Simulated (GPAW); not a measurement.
# ZrB (Pmm2) in GPAW: convergence with bands over the usual count

Aim: find how far bands over the usual count must go before the results for ZrB settle, at PBE. This setting moves, with any that are tied to it; all else stays.

All numbers are computed with GPAW 26.7.0; they aren't measurements. Logs are shortened: lines on timing, memory, paths and dates and some standing lists are left out, and cuts for length are marked. The log counts tension as positive stress, the text compression.

## Step 1: The structure

Symmetry: Pmm2, No. 25, orthorhombic system. The conventional cell has a = 3.306 Å, b = 3.355 Å, c = 2.943 Å, α = 90.00°, β = 90.00°, γ = 90.00°. Around Zr (site symmetry mm2) lie 8 B at 2.60 to 2.99 Å and 2 Zr at 2.94 Å. B (site symmetry mm2) is surrounded by 8 Zr at 2.60 to 2.99 Å and 2 B at 2.94 Å.

The cell was built by a generator and needn't be a form met in nature.

## Step 2: With bands over the usual count 0.72

run.py reads:

```python
from ase.dft.bandgap import bandgap
from ase.io import read, write
from ase.units import GPa
from gpaw import GPAW, PW

atoms = read('POSCAR')

calc = GPAW(mode=PW(800),
            xc='PBE',
            kpts={'size': (6, 6, 7), 'gamma': True},
            occupations={'name': 'fermi-dirac', 'width': 0.05},
            nbands=13,
            convergence={'density': 1e-05, 'energy': 1e-05},
            maxiter=100,
            txt='gpaw.txt')
atoms.calc = calc
energy = atoms.get_potential_energy()
forces = atoms.get_forces()
stress = atoms.get_stress()
calc.write('gs.gpw')
write('result.traj', atoms)
print(f'Energy: {energy:.6f} eV')
print('Forces (eV/A):')
print(forces.round(4))
print('Stress (GPa):', (stress / GPa).round(3))
print('Fermi level:', round(calc.get_fermi_level(), 4), 'eV')
print(f'Gap: {bandgap(calc)[0]:.4f} eV, direct: {bandgap(calc, direct=True)[0]:.4f} eV')
```

POSCAR reads:

```
ZrB
1.0
    3.3062878900      0.0000000000      0.0000000000
    0.0000000000      3.3548418900      0.0000000000
    0.0000000000      0.0000000000      2.9433425900
Zr B
1 1
Direct
    0.0000000000      0.5000000000      0.1430201400
    0.5000000000      0.0000000000      0.7684669200
```

Potentials or basis: GPAW PAW data sets (gpaw-data 1.2.1), pw.

The run is started by

```bash
> OMP_NUM_THREADS=1 python run.py
```

gpaw.txt:

```text
__  _  _
 | _ |_)|_||  |
 |__||  | ||/\| - 26.7.0

Input parameters:
  mode=PW(ecut=800.0),
  convergence={'density': 1e-05, 'energy': 1e-05},
  kpts=MonkhorstPack(size=(6, 6, 7), gamma=True),
  maxiter=100,
  nbands=13,
  occupations=Occupations(name='fermi-dirac', width=0.05),
  xc=XC(name='PBE')

Diagonalizing LCAO Hamiltonian
Converting LCAO to pw mode
   .-------.
  /|       |
 * |       |
 | | B     |
 |Zr-------.
 |/       /
 *-------*

Atoms  # Å, Bohr magnetons
|   | symbol |        x |        y |        z |    initial magnetic moments |
|---|--------|----------|----------|----------|-----------------------------|
| 0 |     Zr | 0.000000 | 1.677421 | 0.420957 | ( 0.0000,  0.0000,  0.0000) |
| 1 |      B | 1.653144 | 0.000000 | 2.261861 | ( 0.0000,  0.0000,  0.0000) |

Unit cell  # Å
| periodic |        x |        y |        z |  lengths |    angles |
|----------|----------|----------|----------|----------|-----------|
|      yes | 3.306288 | 0.000000 | 0.000000 | 3.306288 | 90.000000 |
|      yes | 0.000000 | 3.354842 | 0.000000 | 3.354842 | 90.000000 |
|      yes | 0.000000 | 0.000000 | 2.943343 | 2.943343 | 90.000000 |

Number of symmetries: 4
Symmetry operations  # r_c * U_cc + t_c -> r_c
|   | kind |            matrix            |
|---|------|------------------------------|
| 0 |  E   |  1, 0, 0,  0, 1, 0,  0, 0, 1 |
| 1 |  σ   |  1, 0, 0,  0,-1, 0,  0, 0, 1 |
| 2 |  σ   | -1, 0, 0,  0, 1, 0,  0, 0, 1 |
| 3 |  C2  | -1, 0, 0,  0,-1, 0,  0, 0, 1 |

BZ-sampling:
  Number of BZ points: 252
  Number of IBZ points: 64

  Monkhorst-Pack size: [6, 6, 7]
  Monkhorst-Pack shift: [0.08333333333333333, 0.08333333333333333, 0.0]

K-points  # in reciprocal-cell coordinates
|     |                                coordinates |     weight |
|-----|--------------------------------------------|------------|
|   0 | (  0.00000000,   0.00000000,   0.00000000) | 0.00396825 |
|   1 | (  0.00000000,   0.00000000,   0.14285714) | 0.00793651 |
|   2 | (  0.00000000,   0.00000000,   0.28571429) | 0.00793651 |
|   3 | (  0.00000000,   0.00000000,   0.42857143) | 0.00793651 |
|   4 | (  0.00000000,   0.16666667,   0.00000000) | 0.00793651 |
|   5 | (  0.00000000,   0.16666667,   0.14285714) | 0.01587302 |
|   6 | (  0.00000000,   0.16666667,   0.28571429) | 0.01587302 |
|   7 | (  0.00000000,   0.16666667,   0.42857143) | 0.01587302 |
|   8 | (  0.00000000,   0.33333333,   0.00000000) | 0.00793651 |
|   9 | (  0.00000000,   0.33333333,   0.14285714) | 0.01587302 |
| ... |                                            |            |
|  63 | (  0.50000000,   0.50000000,   0.42857143) | 0.00793651 |

Plane wave coefficients: 1689
Cutoff: 800.0 eV

Spin-components: 1 (collinear spins)
Bands:           13
Projectors:      11
Spin-degeneracy: 2
Datatype:        complex128

Parallelization:
  kpt:    1
  domain: 1
  band:   1

Density:
  Valence electrons: 15.0
  Components: 1
  Grid points: [24 24 20]
  Charge: 0.0  # |e|

Potential:
  Grid points: [24 24 20]

species:
  Zr:
    name:    Zirconium
    Z:       40.0
    valence: 12
    core:    28
    charge:  0.0  # [|e|]
    compensation charges:
      type: gauss
      rc: 0.40  # [Å]
      lmax: 2
    cutoffs:
      filter: 2.39  # [Å]
      core: 1.59  # [Å]
    projectors
    | kind |    occ | energy [eV] | rcut [Å] |
    |------|--------|-------------|----------|
    |   4s |  2.000 |     -54.478 |    1.323 |
    |   5s |  2.000 |      -4.438 |    1.323 |
    |   4p |  6.000 |     -32.467 |    1.334 |
    |   5p |  0.000 |      -1.470 |    1.334 |
    |   4d |  2.000 |      -3.600 |    1.244 |
    |    d |        |      23.611 |    1.244 |

    Using partial waves for Zr as LCAO basis

  B:
    name:    Boron
    Z:       5.0
    valence: 3
    core:    2
    charge:  0.0  # [|e|]
    compensation charges:
      type: gauss
      rc: 0.20  # [Å]
      lmax: 2
    cutoffs:
      filter: 1.14  # [Å]
      core: 1.38  # [Å]
    projectors
    | kind |    occ | energy [eV] | rcut [Å] |
    |------|--------|-------------|----------|
    |   2s |  2.000 |      -9.443 |    0.635 |
    |   2p |  1.000 |      -3.606 |    0.635 |
    |    s |        |      17.768 |    0.635 |
    |    p |        |      23.605 |    0.635 |
    |    d |        |       0.000 |    0.635 |

    Using partial waves for B as LCAO basis

Reference energy: -98563.060802  # eV

eigensolver:
  PPCG
  Converge bands: occupied
  niter=2

density mixing:
  MSR1-Mixer
  Pratt-step length: 0.05
  Maximum mixing coefficient: 0.75
  Old densities: 10
  SVD Regularization: 0.005
  Good broyden scale: 1.0
  Trust region scale: 1.0
  Backstep threshold: 4.0
  History deletion threshold: 6.0
  Fourier metric: weight=20.0, sigma=0.015

occupation numbers:
  Fermi-Dirac:
    width: 0.0500  # eV

poisson solver:
  ecut: 6400.0  # eV

xc functional:
  name: PBE with 2 nearest neighbor stencil

convergence criteria:
- Maximum integral of absolute [dens]ity change: 1e-05 electrons / valence electron
- Maximum [total energy] change in last 3 cyles: 1e-05 eV / valence electron
- Maximum integral of absolute [eigenst]ate change: 4e-08 eV^2 / valence electron
maximum number of iterations: 100

SCF iterations
|iter     | |      energy | eigst |  dens |
|---------|-|-------------|-------|-------|
|iter:   1| |  -14.141986 | +0.19 |       |
|iter:   2| |  -13.974606 | -1.36 | -1.03 |
|iter:   3| |  -13.631917 | -1.09 | -1.10 |
|iter:   4| |  -13.626996 | -2.35 | -1.60 |
|iter:   5| |  -13.628918 | -2.83 | -1.88 |
|iter:   6| |  -13.629384 | -3.90 | -2.43 |
|iter:   7| |  -13.629384 | -5.29 | -3.36 |
|iter:   8| |  -13.629384c| -6.66 | -4.05 |
|iter:   9| |  -13.629384c| -7.77c| -4.67 |
|iter:  10| |  -13.629384c| -8.88c| -5.60c|

Converged in 10 steps
Energy contributions relative to reference atoms: (reference = -98563.060802)

Energy contributions:
  Kinetic:          -3.208879
  Coulomb:           0.891887
  Zero:              0.352288
  External:          0.000000
  Xc:              -11.656804
  Entropy:          -0.015751
  Spinorbit:         0.000000
  ----------------------------
  Free energy:     -13.637259
  Extrapolated:    -13.629384

dipole moment: (-12.064024, -5.178064, -4.919853)  # |e|*Ang

Fermi level: 8.288
Eigenvalues  # (at kpt = [0.000, 0.000, 0.000])
| band index |      eig [eV] | occ [0-2] |
|------------|---------------|-----------|
|          0 |       -40.488 |     2.000 |
|          1 |       -18.369 |     2.000 |
|          2 |       -18.350 |     2.000 |
|          3 |       -17.961 |     2.000 |
|          4 |        -0.469 |     2.000 |
|          5 |         6.641 |     2.000 |
|          6 |         7.005 |     2.000 |
|          7 |         9.820 |     0.000 |
|          8 |        10.019 |     0.000 |
|          9 |        11.547 |     0.000 |
|         10 |        12.900 |     0.000 |
|         11 |        12.912 |     0.000 |
|         12 |        12.977 |     0.000 |

No gap
No difference between direct/indirect transitions

Forces  # eV/Ang
|       x |       y |        z |
|---------|---------|----------|
| 0.00000 | 0.00000 |  0.20801 |  # Zr   0
| 0.00000 | 0.00000 | -0.20799 |  # B    1

Stress tensor  # eV/Ang^3
|        x |        y |        z |
|----------|----------|----------|
| 0.100732 | 0.000000 | 0.000000 |
| 0.000000 | 0.103650 | 0.000000 |
| 0.000000 | 0.000000 | 0.104038 |

# Writing to gs.gpw (mode='')
```

It took 24 s on 1 thread of Arm Neoverse V1, shared host; peak memory 0.18 GiB.

What came out:

```yaml
Free_energy: -13.6373 eV
Pressure: -16.5 GPa
Largest_force: 0.208 eV/Å
Band_gap_on_the_k_mesh: none (metal or under the smearing width)
```

## Step 3: With bands over the usual count 0.8

run.py, as its differences from that of step 2:

```diff
@@ -11,3 +11,3 @@
             occupations={'name': 'fermi-dirac', 'width': 0.05},
-            nbands=13,
+            nbands=14,
             convergence={'density': 1e-05, 'energy': 1e-05},
```

POSCAR is that of step 2.

Potentials or basis: GPAW PAW data sets (gpaw-data 1.2.1), pw.

The run is started by

```bash
> OMP_NUM_THREADS=1 python run.py
```

It took 26 s on 1 thread of Arm Neoverse V1, shared host; peak memory 0.18 GiB.

Results (log left out):

```
Free energy            : -13.6373 eV
Pressure               : -16.5 GPa
Largest force          : 0.208 eV/Å
Band gap on the k mesh : none (metal or under the smearing width)
```

## Step 4: With bands over the usual count 0.9

run.py, as its differences from that of step 3:

```diff
@@ -11,3 +11,3 @@
             occupations={'name': 'fermi-dirac', 'width': 0.05},
-            nbands=14,
+            nbands=16,
             convergence={'density': 1e-05, 'energy': 1e-05},
```

POSCAR is that of step 3.

The run is started by

```bash
> OMP_NUM_THREADS=1 python run.py
```

It took 28 s on 1 thread of Arm Neoverse V1, shared host; peak memory 0.18 GiB.

It converged, with:

| Item | Value |
| --- | --- |
| Free energy | -13.6373 eV |
| Pressure | -16.5 GPa |
| Largest force | 0.208 eV/Å |
| Band gap on the k mesh | none (metal or under the smearing width) |

## Step 5: With bands over the usual count 1

run.py, as its differences from that of step 4:

```diff
@@ -11,3 +11,3 @@
             occupations={'name': 'fermi-dirac', 'width': 0.05},
-            nbands=16,
+            nbands=17,
             convergence={'density': 1e-05, 'energy': 1e-05},
```

POSCAR is that of step 4.

The run is started by

```bash
> OMP_NUM_THREADS=1 python run.py
```

Wall time 29 s (1 thread of Arm Neoverse V1, shared host); peak memory 0.19 GiB.

It converged, with:

- Free energy: -13.6373 eV
- Pressure: -16.5 GPa
- Largest force: 0.208 eV/Å
- Band gap on the k mesh: none (metal or under the smearing width)

## Step 6: With bands over the usual count 1.3

run.py, as its differences from that of step 5:

```diff
@@ -11,3 +11,3 @@
             occupations={'name': 'fermi-dirac', 'width': 0.05},
-            nbands=17,
+            nbands=22,
             convergence={'density': 1e-05, 'energy': 1e-05},
```

POSCAR is that of step 5.

Potentials or basis: GPAW PAW data sets (gpaw-data 1.2.1), pw.

The run is started by

```bash
> OMP_NUM_THREADS=1 python run.py
```

Wall time 38 s (1 thread of Arm Neoverse V1, shared host); peak memory 0.19 GiB.

The run converged. Its results:

```yaml
Free_energy: -13.6373 eV
Pressure: -16.5 GPa
Largest_force: 0.208 eV/Å
Band_gap_on_the_k_mesh: none (metal or under the smearing width)
```

## Step 7: With bands over the usual count 1.7

run.py, as its differences from that of step 6:

```diff
@@ -11,3 +11,3 @@
             occupations={'name': 'fermi-dirac', 'width': 0.05},
-            nbands=22,
+            nbands=29,
             convergence={'density': 1e-05, 'energy': 1e-05},
```

POSCAR is that of step 6.

The run is started by

```bash
> OMP_NUM_THREADS=1 python run.py
```

Run time: 50 s. Hardware: 1 thread of Arm Neoverse V1, shared host; peak memory 0.21 GiB.

The run converged. Its results:

| Property | Result |
| --- | --- |
| Free energy | -13.6373 eV |
| Pressure | -16.5 GPa |
| Largest force | 0.208 eV/Å |
| Band gap on the k mesh | none (metal or under the smearing width) |

## Step 8: With bands over the usual count 2.5

run.py, as its differences from that of step 7:

```diff
@@ -11,3 +11,3 @@
             occupations={'name': 'fermi-dirac', 'width': 0.05},
-            nbands=29,
+            nbands=43,
             convergence={'density': 1e-05, 'energy': 1e-05},
```

POSCAR is that of step 7.

The run is started by

```bash
> OMP_NUM_THREADS=1 python run.py
```

Wall time 76 s (1 thread of Arm Neoverse V1, shared host); peak memory 0.23 GiB.

It converged, with:

```
Free energy            : -13.6373 eV
Pressure               : -16.5 GPa
Largest force          : 0.208 eV/Å
Band gap on the k mesh : none (metal or under the smearing width)
```

## Step 9: The series at a glance

| bands over the usual count | energy less the tightest run, at zero smearing (meV/atom) | SCF cycles | CPU time (s) | peak memory (GiB) |
| --- | --- | --- | --- | --- |
| 0.72 | 0.00 | 10 | 24 | 0.18 |
| 0.8 | 0.00 | 10 | 26 | 0.18 |
| 0.9 | 0.00 | 10 | 28 | 0.18 |
| 1 | 0.00 | 10 | 29 | 0.19 |
| 1.3 | 0.00 | 10 | 38 | 0.19 |
| 1.7 | 0.00 | 10 | 50 | 0.21 |
| 2.5 | 0.00 | 10 | 75 | 0.23 |

Against the tightest run, the energy stays within 1 meV/atom from 0.72 on. The tightest run that finished is the yardstick and may itself not be fully converged.

Caveats: so large a pressure means that the cell lies far from this level's equilibrium, or that cutoff or potentials fall short.
